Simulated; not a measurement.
**Structure optimisation: palladium, beta-Sn type**

Computed with an electronic-structure code, DFT, RPBE, plane waves (420 eV) with PAW, scalar-relativistic. The PAW files were generated under PBE, with cores re-solved for the functional.

k-point mesh 13×13×9, Fermi-Dirac smearing 0.1 eV, no spin polarisation. Cell and atoms relax.

Starting structure:

```yaml
crystal:
  lattice:
    - [-2.4185932053, 2.4185932053, 1.3205518901]
    - [2.4185932053, -2.4185932053, 1.3205518901]
    - [2.4185932053, 2.4185932053, -1.3205518901]
  atoms:
    - { symbol: Pd, position: [0.0, 0.0, 0.0] }
    - { symbol: Pd, position: [0.75, 0.25, 0.5] }
hamiltonian:
  xc: rpbe
  pseudopotentials:
    kind: paw
    paw:
      Pd: "pseudopotentials/Pd.paw"
basis:
  ecutwfc: 420
  fft_grid_basis: typed
kpoints:
  mp_grid: { grid: [13, 13, 9], shift: [0, 0, 0] }
magnetization:
  spin_polarized: false
scf:
  occupations: { method: fermi_dirac, width: 0.1 }
relax:
  max_steps: 60
  f_tol: 0.01
  cell: {}
```

Q: What cell does the relaxation end in?

A: Cmcm with a = 2.722 Å, b = 8.865 Å, c = 2.750 Å; 16.59 Å³ per atom against 15.45 at the start (7.4 %).

The cell has left the beta-Sn structure type; it ends in Cmcm.

Q: How much energy does the relaxation gain?

A: 304.1 meV per atom.

The k-point mesh keeps fewer symmetry operations than the starting structure has, so the cell can leave it.

The RPBE relaxation behind this (2 atoms in its input) took 4 min (wall time) on 2 threads of AMD EPYC 7R43 (Zen 3). Launch command: `dft run input.yaml --threads 2 --pin off --max-ram 5120MiB --backend cpu --events-out ev --progress --plain --runs-dir out`. The host was shared, so the time is rough. The program was a development build.
